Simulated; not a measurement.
# Os chain started as a zigzag, moments started antiparallel: period, moment and channels by functional

How many channels does the Os chain started as a zigzag, moments started antiparallel carry, and how sure is the answer?

Calculated with an electronic-structure code; DFT PBE, plane waves, PAW; relaxation of a chain's period, in the first sound run; inputs show where later runs differ.

## 1. Starting point

The cell holds 2 atoms: 2 Os. Cell: a = 9.000 Å, b = 7.500 Å, c = 4.831 Å, α = 90.0°, β = 90.0°, γ = 90.0°. Vacuum lies along a and b. The structure's axis is c.

## 2. Relaxation of atoms and period, level PBE, cutoff 420 eV

Band widths follow the bond lengths, so the chain is relaxed first. The atoms and the third cell vector are free; the box across stays fixed as vacuum. Moments are seeded so that a magnetic state can form if it lies lower. A Fermi-Dirac smearing is set since the result may be a metal. The pressure printed is a third of the stress's trace over the whole box, vacuum included; only the stress along the axis is relaxed.

The input, input.yaml:

```yaml
crystal:
  lattice:
    - [9.0, 0.0, 0.0]
    - [0.0, 7.5, 0.0]
    - [0.0, 0.0, 4.8314892281]
  atoms:
    - { symbol: Os, position: [0.428640322, 0.5, 0.0], spin: 1.5 }
    - { symbol: Os, position: [0.571359678, 0.5, 0.5], spin: -1.5 }
magnetization:
  spin_polarized: true
kpoints:
  mp_grid: { grid: [1, 1, 17] }
scf:
  occupations: { method: fermi_dirac, width: 0.05 }
hamiltonian:
  xc: pbe
relax:
  cell: { fix: [a, b, alpha, beta, gamma] }
  max_steps: 60
```

The run is started by

```console
> dft run input.yaml --threads 4 --pin off --max-ram 8192MiB --backend cpu --events-out ev --progress --plain --runs-dir out
```

Numbers of over 12 decimals in the logs are rounded to 6 here.

The program printed:

```text
Engine: dft, aarch64-unknown-linux-gnu
Pseudopotentials: kind: paw
Pseudopotential: Os, paw, valence charge 16, recommended cutoff 420 eV (normal), Os.paw
Functional definition: PBE
  parameter kappa = 0.804
  parameter beta = 0.066725
  exchange = pbe_x(kappa = kappa, mu = beta*pi^2/3)
  correlation = pbe_c(beta = beta)
Crystal: 2 atoms, lattice volume = 326.126 Å³
Basis set: ecut = 420 eV, 6367 PW (Γ), exchange–correlation on 128×108×72 points (8 copies of the dense FFT grid, shifted against one another)
Bands: 22, of which v1, the nominal top of the filled ones, is band 16 counted from 1 (15 counted from 0)
Symmetry: 4 space group operations
Space group: Pmm2 (ITA 25), of the structure as read, at distance tolerance 6.9e-5 Å
Magnetic group: BNS 51.293 (UNI 391), of the structure as read, at distance tolerance 6.9e-5 Å
k-points: 9 of 17
Non-local potential: Os, projectors of the file, l = 0: 3, l = 1: 2, l = 2: 2, l = 3: 1
PAW form: soft (Blöchl's): semilocal exchange-correlation on the pseudo side does not see the compensation charge
PAW one-centre angular grid: Os, 590 points (default); XC on 64 Gauss nodes
Initial density: superposition of atomic densities (neutral atoms: chi_scale 0, normalization atom)
Starting moments: Σ|m| = 3 μB on 2 of 2 sites
Starting magnetic order: antiferromagnet; an inversion exchanges its spin sublattices: spin-degenerate at every k-point
Initial wavefunctions: pseudopotential atomic-orbital guess
Functional: x = pbe(κ = 0.804, μ = 0.219515), c = pbe(β = 0.066725)
SCF iter   1: F=—  HF=-22757.622115 eV  |F-HF|=—  |Δ(HF+E_count)|=         —  Δρ=9.65e-3 (↑9.65e-3 ↓9.65e-3)  dr2=1.75e0  dr2_m=8.33e-2  M=-0.000 μB ∫|m|=2.962 μB  β_m=0.30  ethr=3.10e-3  ⟨swp⟩=6.2  Hψ=1908  notcnv=0
Mixer restart at iter 1: flushing history
preconditioner: auto → LDOS  [metal: Δε(μ)=0.020 eV  Ē_g=3.294 eV  σ=0.050 eV  W_gap=0.10  n_scr=38 (ndim 8)  ℏωp=8.2 eV  f_vac=0.670  D(μ)=12.82/eV (n_scr^D=100)]
spin=Collinear: LDOS preconditioning applied to the charge; magnetization (m = ρ↑ − ρ↓) channel mixes plain (no charge-response kernel on spin).
SCF iter   2: F=—  HF=-22757.455308 eV  |F-HF|=—  |Δ(HF+E_count)|=   1.67e-1  Δρ=7.04e-3 (↑7.04e-3 ↓7.04e-3)  dr2=6.54e-1  dr2_m=6.13e-2  M=0.000 μB ∫|m|=3.028 μB  β_m=0.54  ethr=3.10e-3  ⟨swp⟩=2.0  Hψ=618  notcnv=0
SCF iter   3: F=—  HF=-22757.555101 eV  |F-HF|=—  |Δ(HF+E_count)|=   9.98e-2  Δρ=4.31e-3 (↑4.31e-3 ↓4.31e-3)  dr2=5.41e-2  dr2_m=3.27e-2  M=0.000 μB ∫|m|=3.246 μB  β_m=0.77  ethr=2.04e-3  ⟨swp⟩=2.2  Hψ=652  notcnv=0
SCF iter   4: F=—  HF=-22757.667166 eV  |F-HF|=—  |Δ(HF+E_count)|=         —  Δρ=3.39e-3 (↑3.39e-3 ↓3.39e-3)  dr2=1.79e-2  dr2_m=2.72e-2  M=0.000 μB ∫|m|=3.694 μB  β_m=0.77  ethr=1.69e-4  ⟨swp⟩=3.0  Hψ=920  notcnv=0
Mixer restart at iter 4: flushing history
SCF iter   5: F=—  HF=-22757.684092 eV  |F-HF|=—  |Δ(HF+E_count)|=   1.69e-2  Δρ=1.63e-3 (↑1.63e-3 ↓1.63e-3)  dr2=3.04e-3  dr2_m=6.75e-3  M=0.000 μB ∫|m|=3.814 μB  β_m=0.88  ethr=5.60e-5  ⟨swp⟩=2.0  Hψ=756  notcnv=0
SCF iter   6: F=—  HF=-22757.691020 eV  |F-HF|=—  |Δ(HF+E_count)|=   6.93e-3  Δρ=6.47e-4 (↑6.47e-4 ↓6.47e-4)  dr2=3.00e-3  dr2_m=7.17e-4  M=0.000 μB ∫|m|=3.901 μB  β_m=0.81  ethr=9.51e-6  ⟨swp⟩=2.0  Hψ=764  notcnv=0
SCF iter   7: F=—  HF=-22757.690966 eV  |F-HF|=—  |Δ(HF+E_count)|=   5.40e-5  Δρ=3.97e-4 (↑3.97e-4 ↓3.97e-4)  dr2=2.00e-4  dr2_m=3.49e-4  M=0.000 μB ∫|m|=3.927 μB  β_m=0.91  ethr=9.38e-6  ⟨swp⟩=2.0  Hψ=724  notcnv=0
SCF iter   8: F=—  HF=-22757.691806 eV  |F-HF|=—  |Δ(HF+E_count)|=   8.40e-4  Δρ=2.06e-4 (↑2.05e-4 ↓2.06e-4)  dr2=9.83e-5  dr2_m=8.94e-5  M=-0.000 μB ∫|m|=3.950 μB  β_m=0.95  ethr=6.24e-7  ⟨swp⟩=2.0  Hψ=744  notcnv=0
SCF iter   9: F=—  HF=-22757.691964 eV  |F-HF|=—  |Δ(HF+E_count)|=   1.58e-4  Δρ=5.42e-5 (↑5.42e-5 ↓5.42e-5)  dr2=5.73e-6  dr2_m=6.59e-6  M=-0.000 μB ∫|m|=3.964 μB  β_m=0.98  ethr=3.07e-7  ⟨swp⟩=2.0  Hψ=722  notcnv=0
SCF iter  10: F=—  HF=-22757.691976 eV  |F-HF|=—  |Δ(HF+E_count)|=   1.13e-5  Δρ=1.78e-5 (↑1.77e-5 ↓1.78e-5)  dr2=7.18e-7  dr2_m=6.83e-7  M=0.000 μB ∫|m|=3.965 μB  β_m=0.96  ethr=1.79e-8  ⟨swp⟩=2.0  Hψ=744  notcnv=0
SCF iter  11: F=—  HF=-22757.691975 eV  |F-HF|=—  |Δ(HF+E_count)|=   1.19e-7  Δρ=5.53e-6 (↑5.53e-6 ↓5.52e-6)  dr2=8.13e-8  dr2_m=6.83e-8  M=-0.000 μB ∫|m|=3.963 μB  β_m=0.97  ethr=2.24e-9  ⟨swp⟩=2.0  Hψ=698  notcnv=0
SCF iter  12: F=—  HF=-22757.691975 eV  |F-HF|=—  |Δ(HF+E_count)|=   1.05e-8  Δρ=1.51e-6 (↑1.51e-6 ↓1.51e-6)  dr2=7.18e-9  dr2_m=5.32e-9  M=0.000 μB ∫|m|=3.963 μB  β_m=0.98  ethr=2.54e-10  ⟨swp⟩=2.0  Hψ=698  notcnv=0
SCF iter  13: F=-22757.691975 eV  HF=-22757.691975 eV  |F-HF|=2.62e-10  |Δ(HF+E_count)|=   4.63e-9  Δρ=6.27e-7 (↑6.27e-7 ↓6.18e-7)  dr2=1.16e-9  dr2_m=7.65e-10  M=0.000 μB ∫|m|=3.963 μB  ethr=2.24e-11  ⟨swp⟩=2.0  Hψ=1286  notcnv=0
SCF 1 converged in 13 iterations: F = -22757.691975 eV  dr2 = 1.16e-9
  greatest PAW one-centre occupation: 1.000 electrons in one spin orbital (limit 2), on the Os atom at site 1 (counted from 0), in its partial waves of l = 0
relax step   1: F+E_penalty+E_count = -22757.69197542 eV  Δ(F+E_penalty+E_count) = +0.000e0 eV  max|allowed force component| = 3.525e0 eV/Å  Δτ_max = 0.0000 Å  P = -3.640 GPa  Ω = 326.126 Å³  fix = [a, b, alpha, beta, gamma]  reactions: a -2.268, b -0.083 GPa  (13 SCF iters, dr2 threshold 1.00e-7 eV, accepted)
Crystal: 2 atoms, lattice volume = 319.156 Å³
Basis set: ecut = 420 eV, 6217 PW (Γ), exchange–correlation on 128×108×72 points (8 copies of the dense FFT grid, shifted against one another)
Initial density: handed on by an earlier stage of this run
Starting moments: Σ|m| = 3 μB on 2 of 2 sites; this step starts from the density that it was given
Initial wavefunctions: those handed on with the density
iter 1 solved again at ethr=5.47e-4 eV; its pass at ethr=3.10e-3 eV (dr2=1.75e-1 eV) is discarded
SCF iter   1: F=—  HF=-22758.734378 eV  |F-HF|=—  |Δ(HF+E_count)|=         —  Δρ=9.17e-3 (↑9.17e-3 ↓9.17e-3)  dr2=1.77e-1  dr2_m=1.67e-1  M=-0.000 μB ∫|m|=3.560 μB  β_m=0.30  ethr=5.47e-4  ⟨swp⟩=1.0  Hψ=2300  notcnv=0
preconditioner: auto → LDOS  [metal: Δε(μ)=0.076 eV  Ē_g=3.715 eV  σ=0.050 eV  W_gap=0.36  n_scr=38 (ndim 8)  ℏωp=8.3 eV  f_vac=0.704  D(μ)=7.31/eV (n_scr^D=42)]
spin=Collinear: LDOS preconditioning applied to the charge; magnetization (m = ρ↑ − ρ↓) channel mixes plain (no charge-response kernel on spin).
SCF iter   2: F=—  HF=-22758.752033 eV  |F-HF|=—  |Δ(HF+E_count)|=   1.77e-2  Δρ=6.50e-3 (↑6.50e-3 ↓6.50e-3)  dr2=7.70e-2  dr2_m=8.89e-2  M=-0.000 μB ∫|m|=3.575 μB  β_m=0.62  ethr=5.47e-4  ⟨swp⟩=2.0  Hψ=488  notcnv=0
[...]
relax step   5: F+E_penalty+E_count = -22760.94778489 eV  Δ(F+E_penalty+E_count) = -7.476e-1 eV  max|allowed force component| = 1.522e0 eV/Å  Δτ_max = 0.1479 Å  P = -2.322 GPa  Ω = 271.699 Å³  energy of the carried Pulay correction = +1.876e-3 eV  fix = [a, b, alpha, beta, gamma]  reactions: a -1.109, b -0.151 GPa  (14 SCF iters, dr2 threshold 2.00e-7 eV, accepted)
[...]
relax step   6: F+E_penalty+E_count = -22761.27383755 eV  Δ(F+E_penalty+E_count) = -3.261e-1 eV  max|allowed force component| = 7.195e-1 eV/Å  Δτ_max = 0.0021 Å  P = -0.022 GPa  Ω = 255.832 Å³  energy of the carried Pulay correction = +2.490e-3 eV  fix = [a, b, alpha, beta, gamma]  reactions: a +0.493, b -0.153 GPa  (10 SCF iters, dr2 threshold 2.00e-7 eV, accepted)
[...]
relax step   7: F+E_penalty+E_count = -22761.27231821 eV  Δ(F+E_penalty+E_count) = +1.519e-3 eV  max|allowed force component| = 7.783e-1 eV/Å  Δτ_max = 0.0473 Å  P = -0.170 GPa  Ω = 248.292 Å³  energy of the carried Pulay correction = +2.793e-3 eV  fix = [a, b, alpha, beta, gamma]  (10 SCF iters, dr2 threshold 2.00e-7 eV, rejected (line search))
[...]
relax step   8: F+E_penalty+E_count = -22761.29726654 eV  Δ(F+E_penalty+E_count) = -2.343e-2 eV  max|allowed force component| = 2.919e-2 eV/Å  Δτ_max = 0.0224 Å  P = -0.056 GPa  Ω = 252.062 Å³  energy of the carried Pulay correction = +2.640e-3 eV  fix = [a, b, alpha, beta, gamma]  reactions: a -0.019, b -0.155 GPa  (10 SCF iters, accepted)
[...]
relax step   9: F+E_penalty+E_count = -22761.29728529 eV  Δ(F+E_penalty+E_count) = -1.875e-5 eV  max|allowed force component| = 5.658e-3 eV/Å  Δτ_max = 0.0007 Å  P = -0.068 GPa  Ω = 251.997 Å³  energy of the carried Pulay correction = +2.643e-3 eV  fix = [a, b, alpha, beta, gamma]  reactions: a -0.047, b -0.156 GPa  (7 SCF iters, dr2 threshold 5.32e-8 eV, accepted)
Basis set: ecut = 420 eV, 4927 PW (Γ), exchange–correlation on 128×108×50 points (8 copies of the dense FFT grid, shifted against one another)
Initial wavefunctions: pseudopotential atomic-orbital guess (no wavefunctions were taken with the density)
iter 1 solved again at ethr=8.21e-7 eV; its pass at ethr=3.10e-3 eV (dr2=2.63e-4 eV) is discarded
SCF iter   1: F=—  HF=-22761.294573 eV  |F-HF|=—  |Δ(HF+E_count)|=         —  Δρ=1.07e-4 (↑1.07e-4 ↓1.07e-4)  dr2=1.77e-5  dr2_m=1.13e-11  M=-0.000 μB ∫|m|=0.000 μB  β_m=0.65  ethr=8.21e-7  ⟨swp⟩=3.0  Hψ=2778  notcnv=0
preconditioner: auto → LDOS  [metal: Δε(μ)=0.117 eV  Ē_g=4.719 eV  σ=0.050 eV  W_gap=0.44  n_scr=8 (ndim 8)  ℏωp=9.4 eV  f_vac=0.684  D(μ)=2.88/eV (n_scr^D=10)]
spin=Collinear: LDOS preconditioning applied to the charge; magnetization (m = ρ↑ − ρ↓) channel mixes plain (no charge-response kernel on spin).
SCF iter   2: F=—  HF=-22761.294461 eV  |F-HF|=—  |Δ(HF+E_count)|=   1.12e-4  Δρ=3.76e-5 (↑3.76e-5 ↓3.76e-5)  dr2=3.13e-6  dr2_m=4.21e-12  M=-0.000 μB ∫|m|=0.000 μB  β_m=0.56  ethr=5.53e-8  ⟨swp⟩=2.6  Hψ=642  notcnv=0
SCF iter   3: F=—  HF=-22761.294463 eV  |F-HF|=—  |Δ(HF+E_count)|=   1.77e-6  Δρ=1.05e-5 (↑1.05e-5 ↓1.05e-5)  dr2=5.71e-7  dr2_m=1.47e-12  M=-0.000 μB ∫|m|=0.000 μB  β_m=0.76  ethr=9.79e-9  ⟨swp⟩=1.2  Hψ=442  notcnv=0
SCF iter   4: F=—  HF=-22761.294463 eV  |F-HF|=—  |Δ(HF+E_count)|=   3.35e-7  Δρ=1.65e-6 (↑1.65e-6 ↓1.65e-6)  dr2=2.78e-8  dr2_m=2.24e-13  M=-0.000 μB ∫|m|=0.000 μB  β_m=0.72  ethr=1.78e-9  ⟨swp⟩=2.3  Hψ=594  notcnv=0
SCF iter   5: F=—  HF=-22761.294463 eV  |F-HF|=—  |Δ(HF+E_count)|=   1.70e-8  Δρ=4.75e-7 (↑4.74e-7 ↓4.75e-7)  dr2=2.68e-9  dr2_m=1.06e-13  M=-0.000 μB ∫|m|=0.000 μB  β_m=0.74  ethr=8.68e-11  ⟨swp⟩=2.2  Hψ=640  notcnv=0
SCF iter   6: F=—  HF=-22761.294463 eV  |F-HF|=—  |Δ(HF+E_count)|=   1.90e-9  Δρ=1.58e-7 (↑1.58e-7 ↓1.58e-7)  dr2=2.88e-10  dr2_m=3.74e-14  M=-0.000 μB ∫|m|=0.000 μB  β_m=0.72  ethr=8.39e-12  ⟨swp⟩=2.0  Hψ=540  notcnv=0
SCF iter   7: F=—  HF=-22761.294463 eV  |F-HF|=—  |Δ(HF+E_count)|=  1.56e-10  Δρ=4.16e-8 (↑4.05e-8 ↓4.16e-8)  dr2=2.06e-11  dr2_m=1.33e-14  M=-0.000 μB ∫|m|=0.000 μB  β_m=0.81  ethr=1.00e-12  ⟨swp⟩=2.0  Hψ=542  notcnv=0
SCF iter   8: F=-22761.294463 eV  HF=-22761.294463 eV  |F-HF|=3.64e-12  |Δ(HF+E_count)|=  2.18e-11  Δρ=2.18e-8 (↑2.18e-8 ↓2.08e-8)  dr2=1.51e-11  dr2_m=2.17e-15  M=-0.000 μB ∫|m|=0.000 μB  ethr=1.00e-12  ⟨swp⟩=4.7  Hψ=1598  notcnv=0
the starting moments were not kept: the SCF closed with an absolute magnetisation of 8.7e-7 μB, where they sum to 3 μB in size (2 sites). That is at most 0.1 of that sum. Measured as dr2_m measures the in/out step, that magnetisation stands 1.4e-13 eV from none, at or under the dr2_threshold of 2.0e-11 eV: it is no larger than a step whose dr2_m would equal this threshold.
SCF 10 converged in 8 iterations: F = -22761.294463 eV  dr2 = 1.51e-11
relax step  10: F+E_penalty+E_count = -22761.29446308 eV  Δ(F+E_penalty+E_count) = +2.822e-3 eV  max|allowed force component| = 5.470e-3 eV/Å  Δτ_max = 0.0000 Å  P = -0.069 GPa  Ω = 251.997 Å³  fix = [a, b, alpha, beta, gamma]  reactions: a -0.046, b -0.155 GPa  stress off target by 6.47e-3 GPa on what of the cell is left free  SCF on the basis re-selected at this cell (its energy is not comparable with the rows above)  (8 SCF iters)
basis re-selected at this cell: Δ(F+E_penalty+E_count) = +2.822e-3 eV, ΔP = -0.001 GPa vs the last step (what re-selecting the basis moved, of the pressure what is left beyond the Pulay correction that the steps carried, after the strain that the cell walked since its last selection, with what the two solves' SCF thresholds leave and, on support functions, any second-order correction that the steps lacked; it is no measure of the basis error at this ecutwfc). The dense FFT grid was sized anew with the basis: this SCF ran on 64×54×25 points, the steps before it on 64×54×36, so part of this shift can come from that change (see relax.cell in the input reference). [rest of the remark cut]
SCF converged after 8 iterations
Magnetization: -0.0000 μB (16.0000 up, 16.0000 down)
Absolute magnetization: 0.0000 μB (∫|ρ↑−ρ↓|, with the PAW one-centre terms)
Spin contamination: 0.0000 ħ² per cell (⟨S²⟩ above its minimum at these occupations)
Per-site moments (μB) at R_I (Å): [(-1.9729081646941275e-7, 0.922266), (-2.6237191676720094e-7, 0.922266)]
Free energy (F): -22761.294463 eV
Harris-Foulkes:  -22761.294463 eV  (|F-HF|=3.64e-12)
Internal energy: -22761.269703 eV  (E = F + TS)
E sigma→0 (E₀):  -22761.282083 eV
Entropy (-TS):   -0.024760 eV (-12.380 meV/atom)
Fermi energy:    -0.865700 eV
--- Per-component energies (eV) ---
  E_band       = -962.221511
  E_kinetic    = 1119.994927
  E_local      = -8799.377909  (includes V_loc(G=0)·N_el)
  E_nonlocal   = 1.303136
  E_hartree    = 3846.624982
  E_xc         = -525.491855
  E_vxc        = -556.910289  (∫ρ·V_xc dr)
  E_paw        = -18024.669807  (= ΣΔE_a)
  E_vpaw       = -420.481204  (= ΣTr[D̂ρ^β])
  E_aug_tail   = -0.000139  (compensation charges beyond the density's cutoff)
  E_ewald      = -379.653039
  E_smearing   = -0.024760  (= −TS)
  E_closure    = 0.000000  (closes the sum)
  Σ components = -22761.294463   (vs F -22761.294463, Δ=0.00e0)
--- Forces (eV/Å), atoms counted from 1 ---
  atom   1  Os     0.00547254    -0.00000000     0.00000000
  atom   2  Os    -0.00546723     0.00000000    -0.00000000
  max |Σ_I F_I| component: 5.31e-6 eV/Å
--- Stress (GPa, compression-positive) ---
       -0.046143      -0.000000      -0.000000
       -0.000000      -0.155177       0.000000
       -0.000000       0.000000      -0.006469
  P = ⅓ Tr σ = -0.0693 GPa (-0.693 kbar)
--- Relaxed structure (9 steps of the walk, 8 accepted, 1 SCFs on fresh bases) ---
  F+E_penalty+E_count = -22761.29446308 eV   max|allowed force component| = 5.470e-3 eV/Å   (the final SCF, on the basis selected at the relaxed cell)
  cell:  # Å, volume = 251.9971 Å³
    - [9.0, 0, 0]
    - [0, 7.5, 0]
    - [0, 0, 3.733290]
  atoms:
    - { symbol: Os, position: [0.431632, 0.5, 0] }
    - { symbol: Os, position: [0.568368, 0.5, 0.5] }
```

Run time: 49 s. Hardware: 4 threads of Arm Neoverse V2, shared host; peak memory 0.61 GiB.

The steps of the relaxation:

```tsv
step	energy less that of the first step (eV)	largest force component (eV/Å)	pressure (GPa)	volume (Å³)
1	0.0000	3.5249	-3.64	326.13
2	-1.1262	0.5829	-2.57	319.16
3	-1.8581	0.2842	-2.38	303.26
4	-2.5082	1.9941	-1.33	287.69
5	-3.2558	1.5218	-2.32	271.70
6	-3.5819	0.7195	-0.02	255.83
7	-3.5803	0.7783	-0.17	248.29
8	-3.6053	0.0292	-0.06	252.06
9	-3.6053	0.0057	-0.07	252.00
10*	-3.6025	0.0055	-0.07	252.00
```

Relaxation steps marked * repeat the geometry before them on a plane-wave basis chosen anew for their cell, so energy and pressure can jump there. Relaxation step 7 was tried and not accepted.

The run keeps the 4 symmetry operations that it works with, so distortions that break them were not tested.

```tsv
cell as run	before	after	change
c (Å)	4.831	3.733	-22.7 %
```

The atoms that moved most (Å, along periodic axes as changes of fractional coordinates times the final cell, across vacuum about the mean position):

```tsv
atom	dx	dy	dz	length
Os1	0.027	0.000	0.000	0.027
Os2	-0.027	0.000	0.000	0.027
```

The relaxed structure:

```
Os
1.0
     9.00000    0.00000    0.00000
     0.00000    7.50000    0.00000
     0.00000    0.00000    3.73329
Os
2
Direct
  0.43163 0.50000 0.00000
  0.56837 0.50000 0.50000
```

This step gave:

```yaml
energy_at_zero_smearing: -22761.2821 eV
cell_length_along_the_wire: 3.733 Å
```

The cell's length comes to 3.733 Å with no moment. That is -23 % against the start, more than a small adjustment.

The cell shrank by 22.7 % in its periodic edges. First to last step the energy falls by 3.602 eV, across changes of basis; the largest move, 0.027 Å, is that of Os1 and 1 other atom alike.

[end of part 1 of 4]

[Logs are printed without paths, hosts, clocks, repeated set-up lines and the standing remarks that a program may print on its own settings, such as how far it seeks lower states.]

[Hosts, paths, dates, database ids (printed as entryN), source tags and the programs' standing remarks are cut or masked in the printed files.]
